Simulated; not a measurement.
**HfCo (CsCl type): a single-point run**

Aim: a sound single-point run of HfCo (CsCl type). The structure is shown as the input types it.

Program: an electronic-structure code. Level of theory: Kohn-Sham DFT, with the functional, basis and potentials that each input names (as first typed). These are calculated values, not measurements.

2 further runs of the same task are left out: 2 that didn't finish.

## (1) Starting point

It takes space group Pm-3m (No. 221, cubic). Conventional cell: a = 3.165 Å, b = 3.165 Å, c = 3.165 Å, α = 90.00°, β = 90.00°, γ = 90.00°. Around Hf (site symmetry m-3m) lie 8 Co at 2.74 Å. Co (site symmetry m-3m) is surrounded by 8 Hf at 2.74 Å.

Coordinates:

```cif
data_structure
_symmetry_space_group_name_H-M 'Pm-3m'
_symmetry_Int_Tables_number 221
_cell_length_a 3.1651
_cell_length_b 3.1651
_cell_length_c 3.1651
_cell_angle_alpha 90.000
_cell_angle_beta 90.000
_cell_angle_gamma 90.000
_cell_volume 31.71
loop_
_atom_site_label
_atom_site_type_symbol
_atom_site_symmetry_multiplicity
_atom_site_Wyckoff_symbol
_atom_site_fract_x
_atom_site_fract_y
_atom_site_fract_z
_atom_site_occupancy
Hf1 Hf 1 a 0.00000 0.00000 0.00000 1
Co1 Co 1 b 0.50000 0.50000 0.50000 1
```

## (2) Running it

input.yaml

```yaml
crystal:
  lattice:
    - [3.1650569482, 0.0, 0.0]
    - [0.0, 3.1650569482, 0.0]
    - [0.0, 0.0, 3.1650569482]
  atoms:
    - { symbol: Hf, position: [0.0, 0.0, 0.0] }
    - { symbol: Co, position: [0.5, 0.5, 0.5], spin: 1.5 }
basis:
  ecutwfc: 420
  ecutrho_ratio: 4
kpoints:
  mp_grid: { grid: [10, 10, 10] }
hamiltonian:
  xc: pbe
  hubbard: { sites: [{ species: Hf, l: d, u_eff: 40.0 }] }
scf:
  occupations: { method: gaussian, width: 0.05 }
  max_iter: 75
output:
  forces: true
  stress: true
magnetization:
  spin_polarized: true
```

Run with:

```
$ dft run input.yaml --threads 2 --pin off --max-ram 2662MiB --backend cpu --events-out ev --progress --plain --runs-dir out
```

What happens when this is run?

The run converged and reported no error, with warnings (filled band counts differ across k points, seeded moment not kept). It gives a pressure of 139 GPa, which is large; a structure far from rest gives such values too, whatever the setting.

The suspect setting: hamiltonian.hubbard.sites is [{species: Hf, l: d, u_eff: 40.0}]. The Hubbard parameter is far from any physical value.

The test: delete hamiltonian.hubbard.sites.

Cost: of two timed runs behind this (inputs of 2 atoms), the shorter needed 8 s of wall time and the longer 8.2 s, on 2 threads of Arm Neoverse V1. Of these: PBE single point, 8 s. The hosts were shared with other jobs. The program was a development build.
